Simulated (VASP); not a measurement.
# MoS2 in VASP: single point with r2SCAN+rVV10

Aim: the single point of MoS2 with r2SCAN+rVV10.

Everything below comes from runs of VASP 6.6.1. Logs are shortened: lines on timing, memory, paths and dates and some standing lists are left out, and cuts for length are marked.

## Step 1: The structure

The cell holds a slab with vacuum, 3 atoms: a = 3.172 Å, b = 3.172 Å, c = 30.362 Å, α = 90.00°, β = 90.00°, γ = 120.00°.

The cell was built by a generator and needn't be a form met in nature.

## Step 2: Single point, r2SCAN+rVV10

The input, POSCAR:

```
MoS2
1.0
    3.1724512775      0.0000000000      0.0000000000
   -1.5862256388      2.7474233986      0.0000000000
    0.0000000000      0.0000000000     30.3619365903
S Mo
2 1
Direct
    0.3333333333      0.6666666667      0.6670774805
    0.3333333333      0.6666666667      0.7708870431
    1.0000000000      0.0000000000      0.7197361125
```

The input, INCAR.step1:

```
ALGO = Normal ; DIPOL = 0.5 0.5 0.719
EDIFF = 1E-4 ; ENCUT = 520
GGA = PE ; IDIPOL = 3
ISMEAR = 0 ; LASPH = T
LCHARG = F ; LDIPOL = T
LREAL = F ; LWAVE = T
NBANDS = 20 ; NELM = 100
PREC = Accurate ; SIGMA = 0.04
```

The input, INCAR.step2:

```
ALGO = Normal ; BPARAM = 11.95
CPARAM = 0.0093 ; DIPOL = 0.5 0.5 0.719
EDIFF = 1E-6 ; ENCUT = 520
IDIPOL = 3 ; ISIF = 2
ISMEAR = 0 ; ISTART = 1
IVDW_NL = 2 ; LASPH = T
LCHARG = T ; LDIPOL = T
LELF = T ; LMIXTAU = T
LREAL = F ; LUSE_VDW = T
LVACPOTAV = T ; LVHAR = T
LWAVE = F ; METAGGA = R2SCAN
NBANDS = 20 ; NELM = 100
PREC = Accurate ; SIGMA = 0.04
```

The input, KPOINTS:

```
k-points
0
Gamma
  15 15 1
```

Potentials or basis: VASP PAW PBE potentials, release 64 (S, Mo_sv).

Launch:

```sh
> cat potpaw_PBE.64/S/POTCAR potpaw_PBE.64/Mo_sv/POTCAR > POTCAR
> cp INCAR.step1 INCAR
> mpirun -np 1 vasp_std > vasp.out
> cp INCAR.step2 INCAR
> mpirun -np 1 vasp_std > vasp.out
```

OUTCAR:

```text
BPARAM = 11.95
   EDIFF = 1E-6
   ENCUT = 520
   ISIF = 2
   ISMEAR = 0
   ISTART = 1
   IVDW_NL = 2
   LASPH = T
   LREAL = F
   METAGGA = R2SCAN
   NELM = 100
   PREC = Accurate

 ion  position               nearest neighbor table
   1  0.333  0.667  0.667-   3 2.43   3 2.43   3 2.43
   2  0.333  0.667  0.771-   3 2.40   3 2.40   3 2.40
   3  0.000  0.000  0.720-   2 2.40   2 2.40   2 2.40   1 2.43   1 2.43   1 2.43

  LATTYP: Found a hexagonal cell.
 ALAT       =     3.1724512775
 C/A-ratio  =     9.5704973645

  Lattice vectors:

 A1 = (   3.1724512775,   0.0000000000,   0.0000000000)
 A2 = (  -1.5862256388,   2.7474233986,   0.0000000000)
 A3 = (   0.0000000000,   0.0000000000,  30.3619365903)

Analysis of symmetry for initial positions (statically):
=====================================================================
 Subroutine PRICEL returns:
 Original cell was already a primitive cell.

 Routine SETGRP: Setting up the symmetry group for a
 hexagonal supercell.

 Subroutine GETGRP returns: Found  6 space group operations
 (whereof  6 operations were pure point group operations)
 out of a pool of 24 trial point group operations.

The static configuration has the point symmetry C_3v.

Analysis of symmetry for dynamics (positions and initial velocities):
=====================================================================
 Subroutine PRICEL returns:
 Original cell was already a primitive cell.

 Routine SETGRP: Setting up the symmetry group for a
 hexagonal supercell.

 Subroutine GETGRP returns: Found  6 space group operations
 (whereof  6 operations were pure point group operations)
 out of a pool of 24 trial point group operations.

The dynamic configuration has the point symmetry C_3v.

 Subroutine INISYM returns: Found  6 space group operations
 (whereof  6 operations are pure point group operations),
 and found     1 'primitive' translations

----------------------------------------------------------------------------------------

                                     Primitive cell

  volume of cell :     264.6367

  direct lattice vectors                    reciprocal lattice vectors
     3.172451277  0.000000000  0.000000000     0.315213667  0.181988695  0.000000000
    -1.586225639  2.747423399  0.000000000     0.000000000  0.363977391  0.000000000
     0.000000000  0.000000000 30.361936590     0.000000000  0.000000000  0.032935976

  length of vectors
     3.172451277  3.172451278 30.361936590     0.363977391  0.363977391  0.032935976

  position of ions in fractional coordinates (direct lattice)
     0.333333333  0.666666667  0.667077480
     0.333333333  0.666666667  0.770887043
     0.000000000  0.000000000  0.719736113

  ion indices of the primitive-cell ions
   primitive index   ion index
                 1           1
                 2           2
                 3           3

----------------------------------------------------------------------------------------

 KPOINTS: k-points

Automatic generation of k-mesh.
 Grid dimensions read from file:
 generate k-points for:   15   15    1

 Generating k-lattice:

  Cartesian coordinates                     Fractional coordinates (reciprocal lattice)
     0.021014244  0.012132580  0.000000000     0.066666667 -0.000000000  0.000000000
     0.000000000  0.024265159  0.000000000     0.000000000  0.066666667  0.000000000
     0.000000000  0.000000000  0.032935976     0.000000000  0.000000000  1.000000000

  Length of vectors
     0.024265159  0.024265159  0.032935976

  Shift w.r.t. Gamma in fractional coordinates (k-lattice)
     0.000000000  0.000000000  0.000000000

 Subroutine IBZKPT returns following result:
 ===========================================

 Found     27 irreducible k-points:

 Following reciprocal coordinates:
            Coordinates               Weight
  0.000000  0.000000  0.000000      1.000000
  0.066667  0.000000  0.000000      6.000000
  0.133333  0.000000  0.000000      6.000000
  0.200000  0.000000  0.000000      6.000000
  0.266667  0.000000  0.000000      6.000000
  0.333333  0.000000  0.000000      6.000000
[... 16 lines left out ...]
  0.333333  0.200000  0.000000     12.000000
  0.400000  0.200000  0.000000      6.000000
 [... further k-points ...]
   k-points           NKPTS =     27   k-points in BZ     NKDIM =     27   number of bands    NBANDS=     20
   number of dos      NEDOS =    301   number of ions     NIONS =      3
   total plane-waves  NPLWV = 138240
   dimension x,y,z NGX =    24 NGY =   24 NGZ =  240
   dimension x,y,z NGXF=    48 NGYF=   48 NGZF=  480
   ions per type =               2   1
   NGX,Y,Z   is equivalent  to a cutoff of  12.58, 12.58, 13.14 a.u.
   NGXF,Y,Z  is equivalent  to a cutoff of  25.15, 25.15, 26.28 a.u.
 SYSTEM =  unknown system
   PREC   = accura    normal or accurate (medium, high low for compatibility)
   ISTART =      1    job   : 0-new  1-cont  2-samecut
   ICHARG =      0    charge: 1-file 2-atom 10-const
   ISPIN  =      1    spin polarized calculation?
   LNONCOLLINEAR =      F non collinear calculations
   LSORBIT =      F    spin-orbit coupling
   LASPH  =      T    aspherical Exc in radial PAW
   ENCUT  =  520.0 eV  38.22 Ry    6.18 a.u.   5.90  5.90 56.45*2*pi/ulx,y,z
   NELM   =    100;   NELMIN=  2; NELMDL=  0     # of ELM steps
   EDIFF  = 0.1E-05   stopping-criterion for ELM
   LREAL  =      F    real-space projection
   EDIFFG = 0.1E-04   stopping-criterion for IOM
   NSW    =      0    number of steps for IOM
   IBRION =     -1    ionic relax: 0-MD 1-quasi-New 2-CG
   NFREE  =      0    steps in history (QN), initial steepest desc. (CG)
   ISIF   =      2    stress and relaxation
   ISYM   =      2    0-nonsym 1-usesym 2-fastsym
   POTIM  = 0.5000    time-step for ionic-motion
   TEBEG  =    0.0;   TEEND  =   0.0 temperature during run
   PSTRESS=    0.0 pullay stress
   NELECT =      26.0000    total number of electrons
   NUPDOWN=      -1.0000    fix difference up-down
   EMIN   =  10.00;   EMAX   =-10.00  energy-range for DOS
   EFERMI =   0.00;   METHOD = LEGACY
   ISMEAR =     0;   SIGMA  =   0.04  broadening in eV -4-tet -1-fermi 0-gaus
   EFERMI_NEDOS =   21; number of points for ismear=-14 and -15
   IALGO  =     38    algorithm
   IMIX   =      4    mixing-type and parameters
     AMIX     =   0.40;   BMIX     =  1.00
     AMIX_MAG =   1.60;   BMIX_MAG =  1.00
  volume/ion in A,a.u.               =      88.21       595.29
  Fermi-wavevector in a.u.,A,eV,Ry     =   0.755410  1.427518  7.764082  0.570644
  Thomas-Fermi vector in A             =   1.853298
   LORBIT       =      0    0 simple, 1 ext, 2 COOP (PROOUT), +10 PAW based schemes
   METAGGA = R2SCAN    functional components
   LHFCALC =     F    Hartree Fock is set to
   AEXX    =    0.0000 exact exchange contribution
   IVDW_NL    =     2    kernel type
   BPARAM     =11.9500
   IVDW    =     0    specifies the selected vdW correction
   LEPSILON=     F    determine dielectric tensor
   LRPA    =     F    only Hartree local field effects (RPA)
 non-spin polarized calculation
 Gauss-broadening in eV      SIGMA  =   0.04
  energy-cutoff  :      520.00
  volume of cell :      264.64
 maximum number of plane-waves:      7162
 NGX is ok and might be reduce to    24
   NGX = 11   NGY = 11   NGZ =113

 number of electron      25.9999998 magnetization

 dipolmoment           0.000000      0.000000      0.001149 electrons x Angstroem

 Free energy of the ion-electron system (eV)
  ---------------------------------------------------
  ext. energy  EPLUGINS =         0.00000000
  ---------------------------------------------------
  free energy    TOTEN  =       -44.33550646 eV

  energy without entropy =      -44.33550646  energy(sigma->0) =      -44.33550646

 E-fermi :  -3.2580     XC(G=0):  -2.5734

 val. band max:       -3.5448970551   @ k =   0.3333   0.3333   0.0000
 cond. band min:      -1.6959731130   @ k =   0.3333   0.3333   0.0000
 fundamental gap:      1.8489239421
 Fermi energy:        -3.2580495028

 k-point     1 :       0.0000    0.0000    0.0000
  band No.  band energies     occupation
      1     -66.3398      2.00000
      2     -39.7547      2.00000
      3     -39.5276      2.00000
      4     -39.5276      2.00000
      5     -18.2887      2.00000
      6     -16.9591      2.00000
[... 12 lines left out ...]
     19       2.5264      0.00000
     20       2.7728      0.00000

 k-point     2 :       0.0667    0.0000    0.0000
  band No.  band energies     occupation
      1     -66.3380      2.00000
      2     -39.7510      2.00000
      3     -39.5457      2.00000
      4     -39.5317      2.00000
      5     -18.2194      2.00000
      6     -16.9302      2.00000
[... 12 lines left out ...]
     19       2.6150      0.00000
     20       2.8691      0.00000

 k-point     3 :       0.1333    0.0000    0.0000
  band No.  band energies     occupation
      1     -66.3327      2.00000
      2     -39.7408      2.00000
      3     -39.5967      2.00000
      4     -39.5433      2.00000
      5     -18.0183      2.00000
      6     -16.8462      2.00000
[... 12 lines left out ...]
     19       2.8774      0.00000
     20       3.1405      0.00000

 k-point     4 :       0.2000    0.0000    0.0000
  band No.  band energies     occupation
      1     -66.3250      2.00000
      2     -39.7257      2.00000
      3     -39.6711      2.00000
      4     -39.5603      2.00000
      5     -17.7063      2.00000
      6     -16.7163      2.00000
[... 12 lines left out ...]
     19       3.3041      0.00000
     20       3.5764      0.00000

 k-point     5 :       0.2667    0.0000    0.0000
  band No.  band energies     occupation
      1     -66.3161      2.00000
      2     -39.7557      2.00000
      3     -39.7082      2.00000
      4     -39.5798      2.00000
      5     -17.3194      2.00000
      6     -16.5567      2.00000
[... 12 lines left out ...]
     19       3.8715      0.00000
     20       4.1767      0.00000

 k-point     6 :       0.3333    0.0000    0.0000
  band No.  band energies     occupation
      1     -66.3076      2.00000
      2     -39.8355      2.00000
      3     -39.6916      2.00000
      4     -39.5984      2.00000
      5     -16.9121      2.00000
      6     -16.3909      2.00000
[... 12 lines left out ...]
     19       4.4769      0.00000
     20       4.8360      0.00000

 k-point     7 :       0.4000    0.0000    0.0000
  band No.  band energies     occupation
      1     -66.3009      2.00000
      2     -39.8972      2.00000
      3     -39.6785      2.00000
      4     -39.6129      2.00000
      5     -16.5608      2.00000
      6     -16.2489      2.00000
[... 12 lines left out ...]
     19       4.7600      0.00000
     20       4.8966      0.00000
[... 277 lines left out ...]
 k-point    20 :       0.4000    0.1333    0.0000
  band No.  band energies     occupation
      1     -66.2955      2.00000
      2     -39.9100      2.00000
      3     -39.6680      2.00000
      4     -39.6630      2.00000
      5     -16.2708      2.00000
      6     -16.1059      2.00000
[... 12 lines left out ...]
     19       5.8333      0.00000
     20       5.9383      0.00000

 k-point    21 :       0.2000    0.2000    0.0000
  band No.  band energies     occupation
      1     -66.3055      2.00000
      2     -39.8183      2.00000
      3     -39.6876      2.00000
      4     -39.6405      2.00000
      5     -16.8154      2.00000
      6     -16.3406      2.00000
[... 12 lines left out ...]
     19       4.7422      0.00000
     20       5.1332      0.00000

 k-point    22 :       0.2667    0.2000    0.0000
  band No.  band energies     occupation
      1     -66.2992      2.00000
      2     -39.8562      2.00000
      3     -39.6754      2.00000
      4     -39.6750      2.00000
      5     -16.4856      2.00000
      6     -16.1959      2.00000
[... 12 lines left out ...]
     19       5.3268      0.00000
     20       5.4120      0.00000

 k-point    23 :       0.3333    0.2000    0.0000
  band No.  band energies     occupation
      1     -66.2949      2.00000
      2     -39.8801      2.00000
      3     -39.7004      2.00000
      4     -39.6669      2.00000
      5     -16.2503      2.00000
      6     -16.0835      2.00000
[... 12 lines left out ...]
     19       5.6448      0.00000
     20       5.9935      0.00000

 k-point    24 :       0.4000    0.2000    0.0000
  band No.  band energies     occupation
      1     -66.2934      2.00000
      2     -39.8881      2.00000
      3     -39.7097      2.00000
      4     -39.6639      2.00000
      5     -16.1681      2.00000
      6     -16.0368      2.00000
[... 12 lines left out ...]
     19       5.7284      0.00000
     20       6.3068      0.00000

 [... further k-points ...]

------------------------ aborting loop because EDIFF is reached ----------------------------------------

  FORCE on cell =-STRESS in cart. coord.  units (eV):
  Direction    XX          YY          ZZ          XY          YZ          ZX
  --------------------------------------------------------------------------------------
  -------------------------------------------------------------------------------------
  Total       -0.3209614     -0.3209614     -1.1996515      0.0000000      0.0000000      0.0000000
  in kB       -1.9431812     -1.9431812     -7.2629934      0.0000000      0.0000000      0.0000000
  external PRESSURE =      -3.7164519 kB  Pullay stress =       0.0000000 kB

 VOLUME and BASIS-vectors are now :
 -----------------------------------------------------------------------------
  energy-cutoff  :      520.00
  volume of cell :      264.64
      direct lattice vectors                 reciprocal lattice vectors
     3.172451277  0.000000000  0.000000000     0.315213667  0.181988695  0.000000000
    -1.586225639  2.747423399  0.000000000     0.000000000  0.363977391  0.000000000
     0.000000000  0.000000000 30.361936590     0.000000000  0.000000000  0.032935976

 POSITION                                       TOTAL-FORCE (eV/Angst)
 -----------------------------------------------------------------------------------
     -0.00000      1.83162     20.25376        -0.000000      0.000000      0.714056
     -0.00000      1.83162     23.40562         0.000000      0.000000     -0.023780
      0.00000      0.00000     21.85258         0.000000     -0.000000     -0.690276
 -----------------------------------------------------------------------------------
    total drift:                                0.000000      0.000000     -0.001510

  FREE ENERGIE OF THE ION-ELECTRON SYSTEM (eV)
  ---------------------------------------------------
  free  energy   TOTEN  =       -44.3355064622 eV

  energy  without entropy=      -44.3355064622  energy(sigma->0) =      -44.33550646

 vacuum level on the upper side and lower side of the slab         2.612         2.588
```

It took 8.8 min on 1 thread of Intel Xeon 6975P-C (Granite Rapids), shared host; peak memory 0.94 GiB.

Results:

- Free energy: -44.3355 eV
- Largest force: 0.714 eV/Å
- Band gap on the k mesh: 1.85 eV, direct
- Ionisation potential of the upper face: 6.16 eV

Forces on the atoms (eV/Å):
```
S    0.000  0.000  0.714
S    0.000  0.000 -0.024
Mo   0.000  0.000 -0.690
```

Levels at points of the mesh, in eV from the valence-band top:
```csv
k point,band 11,band 12,band 13,band 14,band 15,band 16
"(0.00, 0.00, 0.00)",-1.52,-1.52,-0.05,2.94,2.94,3.19
```

Caveat: the PAW data sets were made with another functional, which shifts forces and pressure a little.
